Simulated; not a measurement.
Rb2PtC2 (P-3m1) at 4 levels of theory

One geometry, relaxed with PBE; plane waves with PAW potentials, scalar-relativistic unless the row names spin-orbit coupling. No spin polarisation but for the spin–orbit row. Gaps are the least over mesh and band path; pressure is positive in compression, and isn't given for hybrids.

```cif
data_structure
_symmetry_space_group_name_H-M 'P 1'
_symmetry_Int_Tables_number 1
_cell_length_a 5.4724
_cell_length_b 5.4724
_cell_length_c 5.2369
_cell_angle_alpha 90.000
_cell_angle_beta 90.000
_cell_angle_gamma 120.000
_cell_volume 135.82
loop_
_atom_site_label
_atom_site_type_symbol
_atom_site_fract_x
_atom_site_fract_y
_atom_site_fract_z
_atom_site_occupancy
Rb1 Rb 0.33333 0.66667 0.77491 1
Rb2 Rb 0.66667 0.33333 0.22509 1
Pt1 Pt 0.00000 0.00000 0.50000 1
C1 C 0.00000 0.00000 0.87826 1
C2 C 0.00000 0.00000 0.12174 1
```

```json
{"level": "PBE", "cutoff (eV)": "420", "k mesh": "6×6×6", "gap (eV)": "1.08", "pressure (GPa)": "0.0"}
```

Q: What comes out on the same cell with PBEsol, HSE06, PBE with spin-orbit coupling?

A:
| level | cutoff (eV) | k mesh | gap (eV) | pressure (GPa) |
| --- | --- | --- | --- | --- |
| PBEsol | 420 | 6×6×6 | 1.04 | -1.7 |
| HSE06 | 420 | 6×6×4 | 1.77 | - |
| PBE with spin-orbit coupling | 420 | 6×6×6 | 0.79 | -0.1 |

Spin-orbit coupling matters for the bands of heavy elements and enters only rows that name it.

The structure comes from a generated guess; another structure or a mixture of phases may lie lower.

Wall-clock times with 5 atoms in the input, where recorded: PBE cell relaxation (2 runs), 22 to 31 s each; PBEsol single point, 78 s; PBE single point, 79 s; PBE single point with spin-orbit coupling, 2.8 min; HSE06 single point, 27 min. They ran on one thread of Arm Neoverse V1. Each time covers all that its run computed. The hosts were shared, and the program was a development build.
